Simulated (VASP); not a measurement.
# A vacancy on the Mg site in Mg (Magnesium), part 2 of 4

Wanted: what a vacancy on the Mg site costs in Mg (Magnesium) and how the lattice relaxes round it. The start is a cell from a database of measured crystal structures.

VASP 6.6.1; PBE; plane waves and PAW (Mg).

So far. Step 2 (The host at zero pressure): The run ended after 6 ionic steps, 0.003 eV below its first step, once forces and stress met EDIFFG = -0.02.

## Step 3: The perfect supercell

System of this step: Mg (Magnesium). Symmetry: P6_3/mmc, No. 194, hexagonal system. The conventional cell has a = 3.209 Å, b = 3.209 Å, c = 5.123 Å, α = 90.00°, β = 90.00°, γ = 120.00°. Nearest to Mg lie 12 Mg at 3.16 to 3.21 Å.

The same cell, mesh and cutoff without the defect give the energy to subtract and, in a gapped host, the band edges to count from, so that most errors cancel.

INCAR

```
SYSTEM = Mg
PREC = Normal
ENCUT = 300
EDIFF = 1E-05
NELM = 120
ISMEAR = 1
SIGMA = 0.2
LREAL = Auto
ALGO = Fast
GGA = PE
NBANDS = 64
LORBIT = 11
LWAVE = .FALSE.
LCHARG = .FALSE.
KPAR = 4
LASPH = .TRUE.
```

POSCAR

```
Mg
1.0
    9.6262608162      0.0000000000      0.0000000000
   -4.8131304081      8.3365864104      0.0000000000
    0.0000000000      0.0000000000     10.2454401418
Mg
36
Direct
    0.2222222222      0.1111111111      0.3750000000
    0.2222222222      0.1111111111      0.8750000000
    0.2222222222      0.4444444444      0.3750000000
    0.2222222222      0.4444444444      0.8750000000
    0.2222222222      0.7777777778      0.3750000000
    0.2222222222      0.7777777778      0.8750000000
    0.5555555556      0.1111111111      0.3750000000
    0.5555555556      0.1111111111      0.8750000000
    0.5555555556      0.4444444444      0.3750000000
    0.5555555556      0.4444444444      0.8750000000
    0.5555555556      0.7777777778      0.3750000000
    0.5555555556      0.7777777778      0.8750000000
    0.8888888889      0.1111111111      0.3750000000
    0.8888888889      0.1111111111      0.8750000000
    0.8888888889      0.4444444444      0.3750000000
    0.8888888889      0.4444444444      0.8750000000
    0.8888888889      0.7777777778      0.3750000000
    0.8888888889      0.7777777778      0.8750000000
    0.1111111111      0.2222222222      0.1250000000
    0.1111111111      0.2222222222      0.6250000000
    0.1111111111      0.5555555556      0.1250000000
    0.1111111111      0.5555555556      0.6250000000
    0.1111111111      0.8888888889      0.1250000000
    0.1111111111      0.8888888889      0.6250000000
    0.4444444444      0.2222222222      0.1250000000
    0.4444444444      0.2222222222      0.6250000000
    0.4444444444      0.5555555556      0.1250000000
    0.4444444444      0.5555555556      0.6250000000
    0.4444444444      0.8888888889      0.1250000000
    0.4444444444      0.8888888889      0.6250000000
    0.7777777778      0.2222222222      0.1250000000
    0.7777777778      0.2222222222      0.6250000000
    0.7777777778      0.5555555556      0.1250000000
    0.7777777778      0.5555555556      0.6250000000
    0.7777777778      0.8888888889      0.1250000000
    0.7777777778      0.8888888889      0.6250000000
```

KPOINTS

```
Automatic mesh
0
Gamma
4 4 4
0 0 0
```

The projector-augmented-wave data sets are Mg (PBE family, release 64).

Command:

```
> mpirun -np 4 vasp_std
```

The log of the run:

```text
[banner, memory and clock lines left out]
running    4 mpi-ranks, on    1 nodes
 distrk:  each k-point on    1 cores,    4 groups
 distr:  one band on    1 cores,    1 groups

 POSCAR found type information on POSCAR Mg
 POSCAR found :  1 types and      36 ions
 LDA part: xc-table for (Slater+PW92), standard interpolation
 POSCAR, INCAR and KPOINTS ok, starting setup
 FFT: planning ... GRIDC
 FFT: planning ... GRID_SOFT
 FFT: planning ... GRID
 WAVECAR not read
 entering main loop
       N       E                     dE             d eps       ncg     rms          rms(c)
DAV:   1     0.387414343924E+02    0.38741E+02   -0.14858E+04  1536   0.532E+02
DAV:   2    -0.500410840598E+02   -0.88783E+02   -0.82779E+02  1808   0.762E+01
DAV:   3    -0.543726121796E+02   -0.43315E+01   -0.41616E+01  1944   0.134E+01
DAV:   4    -0.544356613423E+02   -0.63049E-01   -0.62792E-01  1792   0.182E+00
DAV:   5    -0.544363496413E+02   -0.68830E-03   -0.68816E-03  1856   0.214E-01    0.410E+00
RMM:   6    -0.543315096146E+02    0.10484E+00   -0.86011E-03  1571   0.410E-01    0.262E+00
RMM:   7    -0.541982896813E+02    0.13322E+00   -0.35928E-02  1614   0.778E-01    0.131E-01
RMM:   8    -0.541984901947E+02   -0.20051E-03   -0.17977E-03  1691   0.174E-01    0.314E-02
RMM:   9    -0.541984770554E+02    0.13139E-04   -0.16657E-04  1767   0.479E-02    0.338E-03
RMM:  10    -0.541984769553E+02    0.10011E-06   -0.31333E-05  1596   0.194E-02
   1 F= -.54198477E+02 E0= -.54197491E+02  d E =-.295799E-02
```

Run time: 28 s. Hardware: 4 MPI ranks of Intel Xeon 6975P-C (Granite Rapids), shared host; peak memory 1.5 GiB.

Parts of OUTCAR (step 3):

```text
  LATTYP: Found a hexagonal cell.
 ALAT       =     9.6262608162
 C/A-ratio  =     1.0643218938

 Found     12 irreducible k-points:

   k-points           NKPTS =     12   k-points in BZ     NKDIM =     12   number of bands    NBANDS=     64

   dimension x,y,z NGX =    42 NGY =   42 NGZ =   48
   dimension x,y,z NGXF=    84 NGYF=   84 NGZF=   96

   ENCUT  =  300.0 eV  22.05 Ry    4.70 a.u.  13.59 13.59 14.47*2*pi/ulx,y,z

   NELECT =      72.0000    total number of electrons

 E-fermi :   2.5927

 k-point     1 :       0.0000    0.0000    0.0000
  band No.  band energies     occupation
    ...
     25       1.9870      2.00016
     26       1.9946      2.00020
     27       1.9946      2.00020
     28       1.9946      2.00020
     29       1.9946      2.00020
     30       2.8187     -0.06777
     31       2.8187     -0.06777
     32       2.8187     -0.06777
     33       2.8187     -0.06777
     34       3.0393     -0.00703
    ...

 k-point     2 :       0.2500    0.0000    0.0000
  band No.  band energies     occupation
    ...
     29       1.8954      2.00001
     30       2.0904      2.00220
     31       2.1130      2.00360
     32       2.1130      2.00360
     33       2.1713      2.01114
     34       2.6672      0.41537
     35       2.6672      0.41537
     36       2.7173      0.13989
     37       2.9891     -0.01696
     38       2.9891     -0.01695
    ...

  Total        0.1675893      0.1675893     -0.2224375      0.0000000     -0.0000000      0.0000000
  in kB        0.3265731      0.3265731     -0.4334531      0.0000000     -0.0000000      0.0000000
  external PRESSURE =       0.0732310 kB  Pullay stress =       0.0000000 kB

  energy-cutoff  :      300.00
  volume of cell :      822.20
      direct lattice vectors                 reciprocal lattice vectors
     9.626260816  0.000000000  0.000000000     0.103882496  0.059976587  0.000000000
    -4.813130408  8.336586410  0.000000000     0.000000000  0.119953174  0.000000000
     0.000000000  0.000000000 10.245440142     0.000000000  0.000000000  0.097604396

 POSITION                                       TOTAL-FORCE (eV/Angst)
 -----------------------------------------------------------------------------------
      1.60438      0.92629      3.84204        -0.000000     -0.000000     -0.000000
      1.60438      0.92629      8.96476         0.000000      0.000000      0.000000
      0.00000      3.70515      3.84204         0.000000      0.000000     -0.000000
      0.00000      3.70515      8.96476         0.000000      0.000000     -0.000000
     -1.60438      6.48401      3.84204        -0.000000      0.000000      0.000000
     -1.60438      6.48401      8.96476         0.000000     -0.000000      0.000000
      4.81313      0.92629      3.84204        -0.000000     -0.000000     -0.000000
      4.81313      0.92629      8.96476        -0.000000      0.000000      0.000000
      3.20875      3.70515      3.84204         0.000000     -0.000000     -0.000000
      3.20875      3.70515      8.96476        -0.000000      0.000000      0.000000
      1.60438      6.48401      3.84204         0.000000      0.000000      0.000000
      1.60438      6.48401      8.96476        -0.000000     -0.000000      0.000000
      8.02188      0.92629      3.84204        -0.000000     -0.000000     -0.000000
      8.02188      0.92629      8.96476        -0.000000      0.000000      0.000000
      6.41751      3.70515      3.84204        -0.000000      0.000000     -0.000000
      6.41751      3.70515      8.96476        -0.000000      0.000000     -0.000000
      4.81313      6.48401      3.84204        -0.000000      0.000000      0.000000
      4.81313      6.48401      8.96476        -0.000000     -0.000000      0.000000
      0.00000      1.85257      1.28068         0.000000      0.000000      0.000000
      0.00000      1.85257      6.40340         0.000000     -0.000000      0.000000
     -1.60438      4.63144      1.28068         0.000000     -0.000000     -0.000000
     -1.60438      4.63144      6.40340        -0.000000     -0.000000      0.000000
     -3.20875      7.41030      1.28068         0.000000     -0.000000      0.000000
     -3.20875      7.41030      6.40340         0.000000     -0.000000      0.000000
      3.20875      1.85257      1.28068        -0.000000      0.000000     -0.000000
      3.20875      1.85257      6.40340        -0.000000     -0.000000      0.000000
      1.60438      4.63144      1.28068         0.000000     -0.000000      0.000000
      1.60438      4.63144      6.40340         0.000000      0.000000     -0.000000
     -0.00000      7.41030      1.28068         0.000000     -0.000000      0.000000
     -0.00000      7.41030      6.40340        -0.000000     -0.000000      0.000000
      6.41751      1.85257      1.28068         0.000000      0.000000     -0.000000
      6.41751      1.85257      6.40340         0.000000     -0.000000     -0.000000
      4.81313      4.63144      1.28068        -0.000000     -0.000000     -0.000000
      4.81313      4.63144      6.40340        -0.000000      0.000000     -0.000000
      3.20875      7.41030      1.28068         0.000000      0.000000     -0.000000
      3.20875      7.41030      6.40340         0.000000      0.000000     -0.000000
 -----------------------------------------------------------------------------------
    total drift:                                0.000000     -0.000000     -0.000000

  FREE ENERGIE OF THE ION-ELECTRON SYSTEM (eV)
  ---------------------------------------------------
  free  energy   TOTEN  =       -54.1984769553 eV

  energy  without entropy=      -54.1955189675  energy(sigma->0) =      -54.19749096

 total charge
# of ion       s       p       d       tot
------------------------------------------
    1        0.208   0.128   0.011   0.347
    2        0.208   0.128   0.011   0.347
    3        0.208   0.128   0.011   0.347
    4        0.208   0.128   0.011   0.347
    5        0.208   0.128   0.011   0.347
    6        0.208   0.128   0.011   0.347
    7        0.208   0.128   0.011   0.347
    8        0.208   0.128   0.011   0.347
    9        0.208   0.128   0.011   0.347
   10        0.208   0.128   0.011   0.347
   11        0.208   0.128   0.011   0.347
   12        0.208   0.128   0.011   0.347
   13        0.208   0.128   0.011   0.347
   14        0.208   0.128   0.011   0.347
   15        0.208   0.128   0.011   0.347
   16        0.208   0.128   0.011   0.347
   17        0.208   0.128   0.011   0.347
   18        0.208   0.128   0.011   0.347
   19        0.208   0.128   0.011   0.347
   20        0.208   0.128   0.011   0.347
   21        0.208   0.128   0.011   0.347
   22        0.208   0.128   0.011   0.347
   23        0.208   0.128   0.011   0.347
   24        0.208   0.128   0.011   0.347
   25        0.208   0.128   0.011   0.347
   26        0.208   0.128   0.011   0.347
   27        0.208   0.128   0.011   0.347
   28        0.208   0.128   0.011   0.347
   29        0.208   0.128   0.011   0.347
   30        0.208   0.128   0.011   0.347
   31        0.208   0.128   0.011   0.347
   32        0.208   0.128   0.011   0.347
   33        0.208   0.128   0.011   0.347
   34        0.208   0.128   0.011   0.347
   35        0.208   0.128   0.011   0.347
   36        0.208   0.128   0.011   0.347
--------------------------------------------------
tot          7.481   4.616   0.413  12.509

[... 2 parts as in an earlier step ...]

[... 7 further parts left out ...]
```

This step gave:

| Property | Result |
| --- | --- |
| electronic cycles | 10 |
| electrons | 72 |
| free energy (TOTEN) | -54.1985 eV |
| energy at zero smearing | -54.1975 eV |
| Fermi energy | 2.593 eV |

The host is treated as a metal, as its relaxation found a gap under 0.3 eV or none, and only the neutral defect is run.

[end of part 2 of 4]

[Lines on the potential files, build, host, timing and source positions are cut from VASP's logs without a mark.]

[Logs are printed without paths, hosts, clocks, repeated set-up lines and the standing remarks that a program may print on its own settings, such as how far it seeks lower states.]

[Hosts, paths, dates, database ids (printed as entryN), source tags and the programs' standing remarks are cut or masked in the printed files.]

[In band tables of VASP the shares of atoms and orbitals are scaled to a sum of 1 inside the atoms' spheres.]

[Runs that stopped without an error message from VASP are left out.]
